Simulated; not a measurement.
# TiAs (P4/mmm): notebook

Runs on TiAs. Level: PBE. Tasks: single point.

All numbers are computed with an electronic-structure code; they aren't measurements. Logs are shortened: lines on timing, memory, paths and dates and some standing lists are left out, and cuts for length are marked.

## 1. The crystal as given

It takes space group P4/mmm (No. 123, tetragonal). Conventional cell: a = 3.586 Å, b = 3.586 Å, c = 2.809 Å, α = 90.00°, β = 90.00°, γ = 90.00°. Ti (site symmetry 4/mmm) is surrounded by 4 As at 2.54 Å and 2 Ti at 2.81 Å. As (site symmetry 4/mmm) is surrounded by 4 Ti at 2.54 Å and 2 As at 2.81 Å.

The cell was built by a generator and needn't be a form met in nature.

## 2. Single point, PBE

The input, input.yaml:

```yaml
crystal:
  lattice:
    - [3.58633, 0.0, 0.0]
    - [0.0, 3.58633, 0.0]
    - [0.0, 0.0, 2.80932]
  atoms:
    - { symbol: Ti, position: [0.0, 0.0, 0.0] }
    - { symbol: As, position: [0.5, 0.5, 0.0] }
hamiltonian:
  xc: pbe
  pseudopotentials: { kind: paw }
kpoints:
  mp_grid: { grid: [8, 8, 9] }
scf:
  occupations: { method: gaussian, width: 0.012 }
output:
  forces: true
  stress: true
  eigenvalues: true
  write_density: true
  write_potential: true
  elf: true
  volumetric_format: npy
```

Potentials or basis: built-in PAW.

On the command line:

```
dft run input.yaml --threads 2 --pin off --max-ram 5632MiB --backend cpu --events-out ev --progress --plain --runs-dir out
```

Log:

```text
Warning: RAYON_NUM_THREADS=2 ignored (pool sized by the plan → 2); use --threads N
Engine: dft, aarch64-unknown-linux-gnu
Pseudopotentials: kind: paw
Pseudopotential: Ti, paw, valence charge 12, recommended cutoff 420 eV (normal), Ti.paw
Pseudopotential: As, paw, valence charge 15, recommended cutoff 420 eV (normal), As.paw
Functional definition: PBE
  parameter kappa = 0.804
  parameter beta = 0.06672455060314922
  exchange = pbe_x(kappa = kappa, mu = beta*pi^2/3)
  correlation = pbe_c(beta = beta)
Crystal: 2 atoms, lattice volume = 36.133 Å³
Basis set: ecut = 420 eV, 717 PW (Γ), exchange–correlation on 48×48×40 points (8 copies of the dense FFT grid, shifted against one another)
Bands: 18, of which v1, the nominal top of the filled ones, is band 14 counted from 1 (13 counted from 0)
Symmetry: 16 space group operations
Space group: P4/mmm (ITA 123), of the structure as read, at distance tolerance 3.3e-5 Å
k-points: 75 of 576
Non-local potential: Ti, projectors of the file, l = 0: 3, l = 1: 2, l = 2: 3, l = 3: 1
Non-local potential: As, projectors of the file, l = 0: 2, l = 1: 2, l = 2: 3, l = 3: 1
PAW form: soft (Blöchl's): semilocal exchange-correlation on the pseudo side does not see the compensation charge
PAW one-centre angular grid: Ti, 590 points (default); XC on 64 Gauss nodes
PAW one-centre angular grid: As, 590 points (default); XC on 64 Gauss nodes
Initial density: superposition of atomic densities (neutral atoms: chi_scale 0, normalization atom), corrected by the library's trained network
Initial wavefunctions: pseudopotential atomic-orbital guess
Functional: x = pbe(κ = 0.804, μ = 0.2195149727645171), c = pbe(β = 0.06672455060314922)
SCF iter   1: F=—  HF=-7356.244020 eV  |F-HF|=—  |Δ(HF+E_count)|=         —  Δρ=4.52e-3  dr2=6.82e-3  ethr=1.77e-3  ⟨swp⟩=5.9  Hψ=5799  notcnv=0
preconditioner: auto → none  [insulator: Δε(μ)=0.012 eV  Ē_g=6.551 eV  σ=0.012 eV  W_gap=0.52  n_scr=10 (ndim 8)  ℏωp=18.5 eV  f_vac=0.000  D(μ)=3.47/eV (n_scr^D=46)  ε∞_Penn≈9.0]
SCF iter   2: F=—  HF=-7356.242915 eV  |F-HF|=—  |Δ(HF+E_count)|=   1.11e-3  Δρ=1.97e-3  dr2=7.76e-4  ethr=2.53e-5  ⟨swp⟩=2.6  Hψ=2833  notcnv=0  defer=37
SCF iter   3: F=—  HF=-7356.242940 eV  |F-HF|=—  |Δ(HF+E_count)|=   2.58e-5  Δρ=4.41e-4  dr2=3.92e-5  ethr=2.87e-6  ⟨swp⟩=2.0  Hψ=2529  notcnv=0  defer=37
SCF iter   4: F=—  HF=-7356.243011 eV  |F-HF|=—  |Δ(HF+E_count)|=   7.03e-5  Δρ=1.31e-4  dr2=2.15e-6  ethr=1.45e-7  ⟨swp⟩=2.0  Hψ=2215  notcnv=0  defer=37
iter 5 did not close the SCF: its close was put off for the readings that it lacked (scf_convergence_deferred on its scf_iter line)
SCF iter   5: F=-7356.243013 eV  HF=-7356.243013 eV  |F-HF|=3.15e-8  |Δ(HF+E_count)|=   1.91e-6  Δρ=2.26e-5  dr2=6.82e-8  ethr=7.95e-9  ⟨swp⟩=2.4  Hψ=2152  notcnv=0  defer=37
SCF iter   6: F=-7356.243013 eV  HF=-7356.243013 eV  |F-HF|=2.41e-10  |Δ(HF+E_count)|=   5.25e-8  Δρ=1.34e-6  dr2=2.86e-10  ethr=2.53e-10  ⟨swp⟩=6.3  Hψ=7641  notcnv=0
SCF 1 converged in 6 iterations: F = -7356.243013 eV  dr2 = 2.86e-10
SCF converged after 6 iterations
Free energy (F): -7356.243013 eV
Harris-Foulkes:  -7356.243013 eV  (|F-HF|=2.41e-10)
Internal energy: -7356.242643 eV  (E = F + TS)
E sigma→0 (E₀):  -7356.242828 eV
Entropy (-TS):   -0.000370 eV (-0.185 meV/atom)
Fermi energy:    13.196652 eV
--- Per-component energies (eV) ---
  E_band       = -357.872167
  E_kinetic    = 378.452704
  E_local      = -2397.524836  (includes V_loc(G=0)·N_el)
  E_nonlocal   = -661.329737
  E_hartree    = 1232.394653
  E_xc         = -177.901652
  E_vxc        = -202.859325  (∫ρ·V_xc dr)
  E_paw        = -2883.226993  (= ΣΔE_a)
  E_vpaw       = 60.599660  (= ΣTr[D̂ρ^β])
  E_aug_tail   = 0.000144  (compensation charges beyond the density's cutoff)
  E_ewald      = -2847.106926
  E_smearing   = -0.000370  (= −TS)
  E_closure    = 0.000000  (closes the sum)
  Σ components = -7356.243013   (vs F -7356.243013, Δ=0.00e0)
--- Forces (eV/Å), atoms counted from 1 ---
  atom   1  Ti    -0.00000000    -0.00000000     0.00000000
  atom   2  As     0.00000000    -0.00000000     0.00000000
  max |Σ_I F_I| component: 6.51e-30 eV/Å
--- Stress (GPa, compression-positive) ---
        4.173087       0.000000       0.000000
        0.000000       4.173087       0.000000
        0.000000       0.000000       6.480408
  P = ⅓ Tr σ = 4.9422 GPa (49.422 kbar)
--- Band table (eV; the first three rows and the last of 75) ---
  k-point 0: bands = ["-43.9650", "-22.6434", "-22.5446", "-22.5446", "-22.4603", "-22.4361", "-20.3132", "-20.3132", "-19.8698", "-0.1795", "11.4516", "11.5564", "11.8005", "11.8005", "13.4333", "15.2955", "15.2955", "16.5906"]
  k-point 1: bands = ["-43.9580", "-22.6357", "-22.5470", "-22.5470", "-22.4600", "-22.4358", "-20.3072", "-20.3072", "-19.9271", "0.0273", "11.5624", "11.6773", "11.9340", "11.9340", "13.4782", "15.0889", "15.0889", "15.8169"]
  k-point 2: bands = ["-43.9404", "-22.6162", "-22.5530", "-22.5530", "-22.4594", "-22.4351", "-20.2918", "-20.2918", "-20.0703", "0.6269", "11.1159", "11.8612", "12.2916", "12.2916", "13.5943", "14.6227", "14.6227", "14.6391"]
  k-point 74: bands = ["-43.9007", "-22.5773", "-22.5659", "-22.5659", "-22.4575", "-22.4253", "-20.3208", "-20.3083", "-20.3083", "3.5915", "9.3345", "10.7363", "10.7363", "11.8520", "11.8520", "14.9815", "15.2080", "16.0337"]
```

rho_z.tsv:

```text
# z_ang	rho[e/angstrom^3]
# format = dft-planar-average/11
# lattice	3.586330000	0.000000000	0.000000000
# lattice	0.000000000	3.586330000	0.000000000
# lattice	0.000000000	0.000000000	2.809320000
# sites	2
# site	22	0.000000000	0.000000000	0.000000000
# site	33	1.793165000	1.793165000	0.000000000
0.000000	2.247751e0
0.140466	2.040579e0
0.280932	1.544093e0
0.421398	1.008283e0
0.561864	6.049371e-1
0.702330	3.659147e-1
[... 12 lines left out ...]
2.528388	1.544093e0
2.668854	2.040579e0
```

v_z.tsv:

```text
# z_ang	v_es[eV]	v_tot[eV]
# format = dft-planar-average/11
# xc	pbe
# density_cutoff_ev	1680
# datasets	Ti=:simpson_from_first_knot:soft	As=:simpson_from_first_knot:soft
# lattice	3.586330000	0.000000000	0.000000000
# lattice	0.000000000	3.586330000	0.000000000
# lattice	0.000000000	0.000000000	2.809320000
# sites	2
# site	22	0.000000000	0.000000000	0.000000000
# site	33	1.793165000	1.793165000	0.000000000
0.000000	2.782364e0	-1.120775e1
0.140466	2.814673e0	-1.101108e1
0.280932	3.029142e0	-1.030197e1
0.421398	3.708942e0	-8.828816e0
0.561864	5.136644e0	-6.403347e0
0.702330	7.346708e0	-3.168799e0
[... 12 lines left out ...]
2.528388	3.029142e0	-1.030197e1
2.668854	2.814673e0	-1.101108e1
```

It took 1.4 s on 2 threads of Arm Neoverse V2, shared host; peak memory 0.34 GiB.

Results:

```yaml
Free_energy: -7356.2430 eV
Pressure: 4.9 GPa
Band_gap_on_the_k_mesh: none (metal or under the smearing width)
```

Stress tensor (GPa, compression positive):
```
4.17 0.00 0.00
0.00 4.17 0.00
0.00 0.00 6.48
```

## 3. Single point, PBE

input.yaml, as its differences from that of step 2:

```diff
@@ -14,3 +14,3 @@
 scf:
-  occupations: { method: gaussian, width: 0.012 }
+  occupations: { method: gaussian, width: 0.013 }
 output:
@@ -19,5 +19 @@
   eigenvalues: true
-  write_density: true
-  write_potential: true
-  elf: true
-  volumetric_format: npy
```

Potentials or basis: built-in PAW.

On the command line:

```
dft run input.yaml --threads 2 --pin off --max-ram 5632MiB --backend cpu --events-out ev --progress --plain --runs-dir out
```

Log:

```text
Warning: RAYON_NUM_THREADS=2 ignored (pool sized by the plan → 2); use --threads N
[... 9 set-up lines as earlier in the session ...]
Crystal: 2 atoms, lattice volume = 36.133 Å³
Basis set: ecut = 420 eV, 717 PW (Γ), exchange–correlation on 48×48×40 points (8 copies of the dense FFT grid, shifted against one another)
Bands: 18, of which v1, the nominal top of the filled ones, is band 14 counted from 1 (13 counted from 0)
[... 2 set-up lines as earlier in the session ...]
k-points: 75 of 576
[... 8 set-up lines as earlier in the session ...]
SCF iter   1: F=—  HF=-7356.244042 eV  |F-HF|=—  |Δ(HF+E_count)|=         —  Δρ=4.52e-3  dr2=6.77e-3  ethr=1.77e-3  ⟨swp⟩=5.9  Hψ=5799  notcnv=0
preconditioner: auto → Kerker (q_TF=auto, 2.599 Å⁻¹)  [metal: Δε(μ)=0.012 eV  Ē_g=6.551 eV  σ=0.013 eV  W_gap=0.49  n_scr=10 (ndim 8)  ℏωp=18.5 eV  f_vac=0.000  D(μ)=3.47/eV (n_scr^D=46)]
SCF iter   2: F=—  HF=-7356.243342 eV  |F-HF|=—  |Δ(HF+E_count)|=   6.99e-4  Δρ=2.64e-3  dr2=2.61e-3  ethr=2.51e-5  ⟨swp⟩=2.3  Hψ=2549  notcnv=0  defer=34
SCF iter   3: F=—  HF=-7356.243144 eV  |F-HF|=—  |Δ(HF+E_count)|=   1.99e-4  Δρ=6.52e-4  dr2=2.73e-4  ethr=9.65e-6  ⟨swp⟩=2.0  Hψ=2545  notcnv=0  defer=37
SCF iter   4: F=—  HF=-7356.242972 eV  |F-HF|=—  |Δ(HF+E_count)|=   1.71e-4  Δρ=2.70e-4  dr2=2.28e-5  ethr=1.01e-6  ⟨swp⟩=2.0  Hψ=2283  notcnv=0  defer=37
SCF iter   5: F=—  HF=-7356.243044 eV  |F-HF|=—  |Δ(HF+E_count)|=   7.19e-5  Δρ=5.14e-5  dr2=7.02e-7  ethr=8.44e-8  ⟨swp⟩=2.0  Hψ=2248  notcnv=0  defer=37
SCF iter   6: F=-7356.243044 eV  HF=-7356.243044 eV  |F-HF|=8.99e-9  |Δ(HF+E_count)|=   4.60e-7  Δρ=1.38e-5  dr2=6.65e-8  ethr=3.70e-10  ⟨swp⟩=6.3  Hψ=6066  notcnv=0
SCF 1 converged in 6 iterations: F = -7356.243044 eV  dr2 = 6.65e-8
SCF converged after 6 iterations
Free energy (F): -7356.243044 eV
Harris-Foulkes:  -7356.243044 eV  (|F-HF|=8.99e-9)
Internal energy: -7356.242631 eV  (E = F + TS)
E sigma→0 (E₀):  -7356.242838 eV
Entropy (-TS):   -0.000413 eV (-0.206 meV/atom)
Fermi energy:    13.196586 eV
--- Per-component energies (eV) ---
  E_band       = -357.880746
  E_kinetic    = 378.452706
  E_local      = -2397.525783  (includes V_loc(G=0)·N_el)
  E_nonlocal   = -661.332233
  E_hartree    = 1232.395672
  E_xc         = -177.901746
  E_vxc        = -202.859405  (∫ρ·V_xc dr)
  E_paw        = -2883.224464  (= ΣΔE_a)
  E_vpaw       = 60.598901  (= ΣTr[D̂ρ^β])
  E_aug_tail   = 0.000144  (compensation charges beyond the density's cutoff)
  E_ewald      = -2847.106926
  E_smearing   = -0.000413  (= −TS)
  E_closure    = -0.000000  (closes the sum)
  Σ components = -7356.243044   (vs F -7356.243044, Δ=0.00e0)
--- Forces (eV/Å), atoms counted from 1 ---
  atom   1  Ti    -0.00000000     0.00000000     0.00000000
  atom   2  As     0.00000000     0.00000000     0.00000000
  max |Σ_I F_I| component: 5.92e-31 eV/Å
--- Stress (GPa, compression-positive) ---
        4.171684       0.000000       0.000000
        0.000000       4.171684       0.000000
        0.000000       0.000000       6.485767
  P = ⅓ Tr σ = 4.9430 GPa (49.430 kbar)
--- Band table (eV; the first three rows and the last of 75) ---
  k-point 0: bands = ["-43.9651", "-22.6441", "-22.5452", "-22.5452", "-22.4609", "-22.4367", "-20.3134", "-20.3134", "-19.8698", "-0.1797", "11.4515", "11.5565", "11.8003", "11.8003", "13.4331", "15.2954", "15.2954", "16.5904"]
  k-point 1: bands = ["-43.9581", "-22.6363", "-22.5476", "-22.5476", "-22.4606", "-22.4364", "-20.3074", "-20.3074", "-19.9271", "0.0271", "11.5622", "11.6774", "11.9338", "11.9338", "13.4780", "15.0888", "15.0888", "15.8167"]
  k-point 2: bands = ["-43.9405", "-22.6168", "-22.5536", "-22.5536", "-22.4600", "-22.4357", "-20.2920", "-20.2920", "-20.0703", "0.6267", "11.1159", "11.8610", "12.2914", "12.2914", "13.5941", "14.6227", "14.6227", "14.6391"]
  k-point 74: bands = ["-43.9009", "-22.5780", "-22.5665", "-22.5665", "-22.4581", "-22.4259", "-20.3208", "-20.3085", "-20.3085", "3.5912", "9.3344", "10.7361", "10.7361", "11.8519", "11.8519", "14.9814", "15.2079", "16.0334"]
```

Wall time 1.1 s (2 threads of Arm Neoverse V2, shared host); peak memory 0.34 GiB.

What came out:

```yaml
Free_energy: -7356.2430 eV
Pressure: 4.9 GPa
Band_gap_on_the_k_mesh: none (metal or under the smearing width)
```

## 4. Single point, PBE

input.yaml, as its differences from that of step 3:

```diff
@@ -14,3 +14,3 @@
 scf:
-  occupations: { method: gaussian, width: 0.013 }
+  occupations: { method: gaussian, width: 0.014 }
 output:
```

Potentials or basis: built-in PAW.

On the command line:

```
dft run input.yaml --threads 2 --pin off --max-ram 5632MiB --backend cpu --events-out ev --progress --plain --runs-dir out
```

Log:

```text
Warning: RAYON_NUM_THREADS=2 ignored (pool sized by the plan → 2); use --threads N
[... 9 set-up lines as earlier in the session ...]
Crystal: 2 atoms, lattice volume = 36.133 Å³
Basis set: ecut = 420 eV, 717 PW (Γ), exchange–correlation on 48×48×40 points (8 copies of the dense FFT grid, shifted against one another)
Bands: 18, of which v1, the nominal top of the filled ones, is band 14 counted from 1 (13 counted from 0)
[... 2 set-up lines as earlier in the session ...]
k-points: 75 of 576
[... 8 set-up lines as earlier in the session ...]
SCF iter   1: F=—  HF=-7356.244065 eV  |F-HF|=—  |Δ(HF+E_count)|=         —  Δρ=4.51e-3  dr2=6.72e-3  ethr=1.77e-3  ⟨swp⟩=5.9  Hψ=5799  notcnv=0
preconditioner: auto → Kerker (q_TF=auto, 2.599 Å⁻¹)  [metal: Δε(μ)=0.012 eV  Ē_g=6.551 eV  σ=0.014 eV  W_gap=0.46  n_scr=10 (ndim 8)  ℏωp=18.5 eV  f_vac=0.000  D(μ)=3.48/eV (n_scr^D=46)]
SCF iter   2: F=—  HF=-7356.243370 eV  |F-HF|=—  |Δ(HF+E_count)|=   6.95e-4  Δρ=2.63e-3  dr2=2.59e-3  ethr=2.49e-5  ⟨swp⟩=2.3  Hψ=2538  notcnv=0  defer=33
SCF iter   3: F=—  HF=-7356.243175 eV  |F-HF|=—  |Δ(HF+E_count)|=   1.95e-4  Δρ=6.50e-4  dr2=2.72e-4  ethr=9.58e-6  ⟨swp⟩=2.0  Hψ=2544  notcnv=0  defer=35
SCF iter   4: F=—  HF=-7356.243004 eV  |F-HF|=—  |Δ(HF+E_count)|=   1.71e-4  Δρ=2.69e-4  dr2=2.29e-5  ethr=1.01e-6  ⟨swp⟩=2.0  Hψ=2249  notcnv=0  defer=35
SCF iter   5: F=—  HF=-7356.243077 eV  |F-HF|=—  |Δ(HF+E_count)|=   7.27e-5  Δρ=5.15e-5  dr2=6.81e-7  ethr=8.49e-8  ⟨swp⟩=2.0  Hψ=2251  notcnv=0  defer=35
SCF iter   6: F=-7356.243076 eV  HF=-7356.243076 eV  |F-HF|=9.11e-9  |Δ(HF+E_count)|=   4.51e-7  Δρ=1.39e-5  dr2=6.71e-8  ethr=3.70e-10  ⟨swp⟩=6.2  Hψ=6063  notcnv=0
SCF 1 converged in 6 iterations: F = -7356.243076 eV  dr2 = 6.71e-8
SCF converged after 6 iterations
Free energy (F): -7356.243076 eV
Harris-Foulkes:  -7356.243076 eV  (|F-HF|=9.11e-9)
Internal energy: -7356.242617 eV  (E = F + TS)
E sigma→0 (E₀):  -7356.242847 eV
Entropy (-TS):   -0.000459 eV (-0.229 meV/atom)
Fermi energy:    13.196567 eV
--- Per-component energies (eV) ---
  E_band       = -357.883003
  E_kinetic    = 378.452314
  E_local      = -2397.522923  (includes V_loc(G=0)·N_el)
  E_nonlocal   = -661.332762
  E_hartree    = 1232.393440
  E_xc         = -177.901795
  E_vxc        = -202.859454  (∫ρ·V_xc dr)
  E_paw        = -2883.224107  (= ΣΔE_a)
  E_vpaw       = 60.599479  (= ΣTr[D̂ρ^β])
  E_aug_tail   = 0.000144  (compensation charges beyond the density's cutoff)
  E_ewald      = -2847.106926
  E_smearing   = -0.000459  (= −TS)
  E_closure    = 0.000000  (closes the sum)
  Σ components = -7356.243076   (vs F -7356.243076, Δ=0.00e0)
--- Forces (eV/Å), atoms counted from 1 ---
  atom   1  Ti     0.00000000     0.00000000     0.00000000
  atom   2  As     0.00000000     0.00000000     0.00000000
  max |Σ_I F_I| component: 1.77e-30 eV/Å
--- Stress (GPa, compression-positive) ---
        4.171010       0.000000       0.000000
        0.000000       4.171010       0.000000
        0.000000       0.000000       6.491389
  P = ⅓ Tr σ = 4.9445 GPa (49.445 kbar)
--- Band table (eV; the first three rows and the last of 75) ---
  k-point 0: bands = ["-43.9651", "-22.6443", "-22.5454", "-22.5454", "-22.4611", "-22.4369", "-20.3135", "-20.3135", "-19.8697", "-0.1798", "11.4514", "11.5567", "11.8002", "11.8002", "13.4331", "15.2955", "15.2955", "16.5904"]
  k-point 1: bands = ["-43.9581", "-22.6365", "-22.5478", "-22.5478", "-22.4608", "-22.4366", "-20.3074", "-20.3074", "-19.9270", "0.0270", "11.5622", "11.6775", "11.9337", "11.9337", "13.4779", "15.0889", "15.0889", "15.8166"]
  k-point 2: bands = ["-43.9405", "-22.6170", "-22.5538", "-22.5538", "-22.4602", "-22.4359", "-20.2921", "-20.2921", "-20.0702", "0.6266", "11.1159", "11.8610", "12.2914", "12.2914", "13.5940", "14.6227", "14.6227", "14.6392"]
  k-point 74: bands = ["-43.9009", "-22.5782", "-22.5667", "-22.5667", "-22.4583", "-22.4261", "-20.3207", "-20.3086", "-20.3086", "3.5911", "9.3343", "10.7361", "10.7361", "11.8520", "11.8520", "14.9813", "15.2079", "16.0334"]
```

Run time: 1.1 s. Hardware: 2 threads of Arm Neoverse V2, shared host; peak memory 0.34 GiB.

Results:

```
Free energy            : -7356.2431 eV
Pressure               : 4.9 GPa
Band gap on the k mesh : none (metal or under the smearing width)
```

## 5. Single point, PBE

input.yaml, as its differences from that of step 4:

```diff
@@ -14,3 +14,3 @@
 scf:
-  occupations: { method: gaussian, width: 0.014 }
+  occupations: { method: gaussian, width: 0.015 }
 output:
```

On the command line:

```
dft run input.yaml --threads 2 --pin off --max-ram 5632MiB --backend cpu --events-out ev --progress --plain --runs-dir out
```

It took 1.1 s on 2 threads of Arm Neoverse V2, shared host; peak memory 0.34 GiB.

It converged, with:

```
Free energy            : -7356.2431 eV
Pressure               : 4.9 GPa
Band gap on the k mesh : none (metal or under the smearing width)
```

Stress tensor (GPa, compression positive):
```
4.17 0.00 0.00
0.00 4.17 0.00
0.00 0.00 6.50
```

Levels at points of the mesh, in eV from the Fermi level:
| k point | band 9 | band 10 | band 11 | band 12 | band 13 | band 14 | band 15 | band 16 | band 17 | band 18 |
| --- | --- | --- | --- | --- | --- | --- | --- | --- | --- | --- |
| (0.00, 0.00, 0.00) | -33.07 | -13.38 | -1.75 | -1.64 | -1.40 | -1.40 | 0.24 | 2.10 | 2.10 | 3.39 |
| (0.00, -0.50, 0.00) | -33.06 | -12.19 | -6.53 | -3.42 | -1.30 | 1.20 | 1.31 | 2.15 | 4.22 | 5.28 |
| (-0.50, -0.50, 0.00) | -33.06 | -12.01 | -4.75 | -4.75 | -1.45 | 1.56 | 1.78 | 1.78 | 1.93 | 2.08 |

## 6. Single point, PBE

input.yaml, as its differences from that of step 5:

```diff
@@ -14,3 +14,3 @@
 scf:
-  occupations: { method: gaussian, width: 0.015 }
+  occupations: { method: gaussian, width: 0.016 }
 output:
@@ -19 +19,5 @@
   eigenvalues: true
+  write_density: true
+  write_potential: true
+  elf: true
+  volumetric_format: npy
```

Potentials or basis: built-in PAW.

On the command line:

```
dft run input.yaml --threads 2 --pin off --max-ram 5632MiB --backend cpu --events-out ev --progress --plain --runs-dir out
```

Wall time 1.5 s (2 threads of Arm Neoverse V2, shared host); peak memory 0.34 GiB.

The run converged. Its results:

- Free energy: -7356.2431 eV
- Pressure: 4.9 GPa
- Band gap on the k mesh: none (metal or under the smearing width)

Stress tensor (GPa, compression positive):
```
4.17 0.00 0.00
0.00 4.17 0.00
0.00 0.00 6.51
```

Levels at points of the mesh, in eV from the Fermi level:
| k point | band 9 | band 10 | band 11 | band 12 | band 13 | band 14 | band 15 | band 16 | band 17 | band 18 |
| --- | --- | --- | --- | --- | --- | --- | --- | --- | --- | --- |
| (0.00, 0.00, 0.00) | -33.07 | -13.38 | -1.75 | -1.64 | -1.40 | -1.40 | 0.24 | 2.10 | 2.10 | 3.39 |
| (0.00, -0.50, 0.00) | -33.06 | -12.19 | -6.53 | -3.42 | -1.30 | 1.20 | 1.31 | 2.15 | 4.22 | 5.28 |
| (-0.50, -0.50, 0.00) | -33.06 | -12.01 | -4.75 | -4.75 | -1.45 | 1.56 | 1.78 | 1.78 | 1.93 | 2.08 |

## 7. The runs side by side

| smearing | gap on the mesh (eV) | pressure (GPa) |
| --- | --- | --- |
| gaussian 0.012 eV | none | 4.9 |
| gaussian 0.013 eV | none | 4.9 |
| gaussian 0.014 eV | none | 4.9 |
| gaussian 0.015 eV | none | 4.9 |
| gaussian 0.016 eV | none | 4.9 |

Alike in all rows: task single point; level PBE; potentials or basis built-in PAW; no spin polarisation; cell as given; k mesh 8 × 8 × 9; cutoff (eV) 420.

Every run on the cell as given and a fine mesh finds a metal.

Absolute energies hang on the potentials; compare differences alone.
